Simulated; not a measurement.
All numbers below come from DFT PBE, scalar-relativistic, plane waves, PAW. All cells share a 420 eV cutoff and Γ-centred k meshes spaced about 0.3 Å⁻¹ or finer (0.25 for metals, 2π included). No spin polarisation.

Relaxed forms of Y2BN3:

Cell 1.

```
CELL_PARAMETERS angstrom
1.77791 1.02648 7.85345
-1.77791 1.02648 7.85345
0.00000 -2.05296 7.85345
ATOMIC_POSITIONS crystal
Y 0.72678 0.72678 0.72678
Y 0.27322 0.27322 0.27322
B 0.50000 0.50000 0.50000
N 0.00000 0.00000 0.00000
N 0.44310 0.44310 0.44310
N 0.55690 0.55690 0.55690
```

Cell 2.

```
CELL_PARAMETERS angstrom
2.92136 0.00000 0.00000
0.00000 3.13730 0.00000
0.00000 0.00000 7.90327
ATOMIC_POSITIONS crystal
Y 0.50000 0.00000 0.00026
Y 0.00000 0.00000 0.39047
B 0.50000 0.50000 0.68257
N 0.00000 0.50000 0.14672
N 0.00000 0.50000 0.77835
N 0.50000 0.50000 0.50164
```

Q: How do gap and energy differ between these forms?

A: Gaps on the mesh: 1.57 eV for cell 1, none for cell 2. Lowest in energy is cell 1; cell 2 lies 575 meV/atom higher. The lowest form also has the widest gap. Counting N atoms around B and Y (those within 1.25 times the shortest such distance or 1.15 times the sum of covalent radii; a plus sign parts nearer from farther groups; a slash parts the counts of unlike sites): cell 1 (R-3m, 14.3 Å³/atom) has Y 6, B 2; cell 2 (Pmm2, 12.1 Å³/atom) has Y 6/4+4, B 1+2.

Gaps are read on each cell's k mesh and can be smaller between its points; Kohn–Sham gaps at this level usually fall short of measured ones, and a small gap can close altogether. The zero gap of Pmm2 may come from the functional, which often closes small gaps, or the cell may be a true semimetal. Trial moments fell under 0.15 μB along the way in Pmm2; another start might hold them. With atoms moved at random, cell 1 came back. Cell 2 had no clear such test and can be a saddle point. Some structure types and database cells were kept out of the candidates from the start, so a known form may be missing.

Wall-clock times with 6 atoms in the input, where recorded: PBE single point (2 runs), 44 to 45 s each; PBE cell relaxation (2 runs), 88 s to 4.8 min each. They ran on one thread of Arm Neoverse N1. Launch command: `dft run input.yaml --threads 1 --pin off --max-ram 2560MiB --backend cpu --events-out ev --progress --plain --runs-dir out`. Each time covers all that its run computed. The hosts were shared with other jobs. The program was a development build.
